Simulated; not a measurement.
Computed with DFT PBE, scalar-relativistic, plane waves, PAW. Settings: cutoff 420 eV, Γ-centred meshes spaced at most about 0.3 Å⁻¹ (2π included), Gaussian smearing. No spin polarisation in the final relaxations.

These are static total energies at zero pressure.

Compare these two cells of SnGeTe₂, each relaxed at this level.

A.

```xyz
8
Lattice="4.5117 0.0000 0.0000 0.0000 4.3785 0.0000 -0.0619 0.0000 12.4488" Properties=species:S:1:pos:R:3 pbc="T T T"
Sn    3.3117    3.2839    7.8003
Sn    1.1381    1.0946    4.6485
Ge    3.0331    3.2839    1.5350
Ge    1.4167    1.0946   10.9137
Te    3.2961    3.2839   10.9795
Te    3.3633    3.2839    4.5661
Te    1.1537    1.0946    1.4693
Te    1.0865    1.0946    7.8826
```

B.

```xyz
4
Lattice="4.5479 0.0000 0.0000 0.0000 4.3708 0.0000 -0.2598 0.0000 6.3112" Properties=species:S:1:pos:R:3 pbc="T T T"
Sn    2.1997    2.1854    3.1166
Ge    4.4173    0.0000    0.0993
Te    0.0595    0.0000    2.9420
Te    2.2926    2.1854    6.1994
```

Problem. Which is lower in energy, and by how much?

Solution. B is lower, by 5 meV/atom. A has Sn and Ge ordered on rock salt sites, space group P2_1/m (No. 11), 30.7 Å³/atom and a gap of 0.36 eV on its mesh; B has Sn and Ge ordered on rock salt sites, space group Pm (No. 6), 31.4 Å³/atom and a gap of 0.16 eV. Counting Te atoms around Ge and Sn (those within 1.25 times the shortest such distance or 1.15 times the sum of covalent radii, 1.27 where that leaves under three; a plus sign parts nearer from farther groups), A has Sn 6, Ge 4+2 and B has Sn 6, Ge 3+3. In A, around Sn lie 6 Te at 3.12–3.23 Å; Ge has 4 Te at 2.89–3.05 Å and 2 Te at 3.42 Å; around Te on its first site lie 3 Ge at 2.89–3.02 Å, 1 Sn at 3.18 Å and 2 Ge at 3.42 Å; 1 more site not described. In B, Sn has 6 Te at 3.06–3.26 Å; Ge is surrounded by 3 Te at 2.85–2.88 Å and 3 Te at 3.47–3.50 Å; around Te on its first site lie 1 Ge at 2.85 Å, 2 Sn at 3.06 Å, 2 Sn at 3.26 Å and 1 Ge at 3.50 Å; 1 more site not described. Both come from invented guesses.

These runs have no spin–orbit coupling, which can matter for Te. Kohn–Sham gaps at this level usually fall short of measured ones. The missing spin–orbit coupling can work the other way here. Cells relaxed within their symmetry can be saddle points.

Of two of the runs behind this (PBE cell relaxation; inputs of 4 to 8 atoms), the shorter took 9.1 min of wall time and the longer 28 min, on one thread of Intel Xeon at 2.5 GHz (Skylake/Cascade Lake). Launch command: `dft run input.yaml --threads 1 --pin off --max-ram 2560MiB --backend cpu --events-out ev --progress --plain --runs-dir out`. The hosts were shared, and the program was a development build.
